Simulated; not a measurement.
# LuAs (zincblende): gap against strain (isotropic on every length)

LuAs (zincblende), relaxed with r2SCAN in a PAW code, then strained (isotropic on every length; changes of length per length, axes as in the cell below) with the atoms relaxed again within the symmetry that is left. It is cubic, F-43m (No. 216); a = 6.311 Å in the conventional setting, 31.42 Å³ an atom. Lu has 4 As at 2.73 Å; As has 4 Lu at 2.73 Å. These are computed values for a spin-unpolarised cell that may be hypothetical; none is a measurement.

```yaml
crystal:
  lattice:
    - [0.00000, 3.15538, 3.15538]
    - [3.15538, 0.00000, 3.15538]
    - [3.15538, 3.15538, 0.00000]
  atoms:
    - { symbol: Lu, position: [0.00000, 0.00000, 0.00000] }
    - { symbol: As, position: [0.25000, 0.25000, 0.25000] }
```

Gaps are the least over each mesh (PBE 8×8×8, r2SCAN 8×8×8, HSE06 6×6×6 when unstrained) and the special points, which keep their unstrained names; stress is the change from the unstrained cell, compression positive.

| strain (%) | gap, PBE (eV) | gap, r2SCAN (eV) | gap, HSE06 (eV) | edges, HSE06 | mean stress, r2SCAN (GPa) | energy rise, r2SCAN (meV/atom) |
| --- | --- | --- | --- | --- | --- | --- |
| -4.2 | 1.443 | 1.788 | 2.163 | X | +9.30 | 98.7 |
| -3.61 | 1.477 | 1.820 | 2.198 | X | +7.70 | 71.6 |
| 0.0 | 1.648 | 1.982 | 2.373 | X | 0.00 | 0.0 |

Q: Estimate the row for a strain of -3.15 %.

A:

| strain (%) | gap, PBE (eV) | gap, r2SCAN (eV) | gap, HSE06 (eV) | edges, HSE06 | mean stress, r2SCAN (GPa) | energy rise, r2SCAN (meV/atom) |
| --- | --- | --- | --- | --- | --- | --- |
| -3.15 | 1.502 | 1.845 | 2.225 | X | +6.53 | 53.8 |

Spin-orbit coupling is left out.

The meshes of the hybrids are coarse, so their gaps aren't converged to the digits shown.

Timing: 15 timed runs behind this (inputs of 2 atoms) took 1.7 s to 4 min of wall time each (median 20 s), on 2 to 4 threads of Arm Neoverse N1 (where recorded). Among them: PBE single point (3 runs), 1.7 to 3.4 s each on 4 threads; r2SCAN single point (4 runs), 4 to 20 s each on 2 to 4 threads; PBE band structure, 9.6 s on 2 threads; PBE relaxation, 22 s on 2 threads; r2SCAN relaxation, 27 s on 2 threads; HSE06 single point (4 runs), 56 s to 4 min each on 2 to 4 threads. This isn't a like-for-like benchmark. Some hosts were shared with other jobs. The program was a development build.
